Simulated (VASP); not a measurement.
**ZnO (zincblende): gaps by functional in VASP**

```cif
data_structure
_symmetry_space_group_name_H-M 'P 1'
_symmetry_Int_Tables_number 1
_cell_length_a 3.2193
_cell_length_b 3.2193
_cell_length_c 3.2193
_cell_angle_alpha 60.000
_cell_angle_beta 60.000
_cell_angle_gamma 60.000
_cell_volume 23.59
loop_
_atom_site_label
_atom_site_type_symbol
_atom_site_fract_x
_atom_site_fract_y
_atom_site_fract_z
_atom_site_occupancy
Zn1 Zn 0.00000 0.00000 0.00000 1
O1 O 0.25000 0.25000 0.25000 1
```

All runs share this cell. Band v is the last that the valence electrons fill when counted band by band, and c is the next. A negative gap between them is a band overlap, as in a metal.

```json
{"level": "PBE", "gap (eV)": "0.69", "least direct gap (eV)": "0.69", "pressure (GPa)": "7.2"}
{"level": "r²SCAN", "gap (eV)": "1.13", "least direct gap (eV)": "1.13", "pressure (GPa)": "0.9"}
{"level": "LDA", "gap (eV)": "0.64", "least direct gap (eV)": "0.64", "pressure (GPa)": "-5.1"}
{"level": "PBEsol", "gap (eV)": "0.58", "least direct gap (eV)": "0.58", "pressure (GPa)": "0.6"}
```
